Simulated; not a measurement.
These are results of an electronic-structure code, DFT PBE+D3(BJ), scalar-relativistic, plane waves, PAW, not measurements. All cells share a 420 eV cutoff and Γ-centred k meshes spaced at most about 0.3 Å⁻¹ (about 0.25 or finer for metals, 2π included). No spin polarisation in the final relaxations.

Temperature and zero-point effects are left out. All come from trial cells, and lower structures may exist.

Problem. Which of these relaxed structures of AuCl₂ is the lowest in energy?
A.

```xyz
3
Lattice="4.1915 0.0000 0.0000 0.0000 4.7512 0.0000 -1.5854 0.0000 4.0073" Properties=species:S:1:pos:R:3 pbc="T T T"
Au    3.8684    2.3756    0.2243
Cl    4.1762    0.0000    0.0250
Cl    0.6786    2.3756    2.4222
```

B.

```xyz
3
Lattice="4.3755 0.0000 0.0000 -2.1877 3.7893 0.0000 0.0000 0.0000 4.8799" Properties=species:S:1:pos:R:3 pbc="T T T"
Au    0.0000    0.0000    0.0000
Cl    0.0000    0.0000    2.4400
Cl    0.0000    2.5262    0.0000
```

Solution. A. It has space group Pm (No. 6); the next, B, with space group P-6m2 (No. 187), lies 62 meV/atom higher. Counting Cl atoms around Au (those within 1.25 times the shortest such distance or 1.15 times the sum of covalent radii, 1.27 where that leaves under three), the lowest has Au 4 and the next has Au 5.

These runs have no spin–orbit coupling, which can matter for Au. In Pm, P-6m2 an odd number of electrons in the primitive cell allows no gap without spin; a larger cell or a magnetic state could open one. Cells relaxed within their symmetry can be saddle points. The Pm cell of AuCl2 came from shaking the P-6m2 one. The part of the Crystallography Open Database at hand lists AuCl2 in space group No. 2, which no cell shown has. Some types were kept out of the candidates beforehand, so the set may lack a known form.

Of two of the runs behind this (PBE+D3(BJ) cell relaxation; inputs of 3 atoms), the shorter took 2.7 min of wall time and the longer 9.8 min, on one thread of Intel Xeon at 2.5 GHz (Skylake/Cascade Lake). Launch command: `dft run input.yaml --threads 1 --pin off --max-ram 2560MiB --backend cpu --events-out ev --progress --plain --runs-dir out`. The hosts were shared with other jobs. The program was a development build.
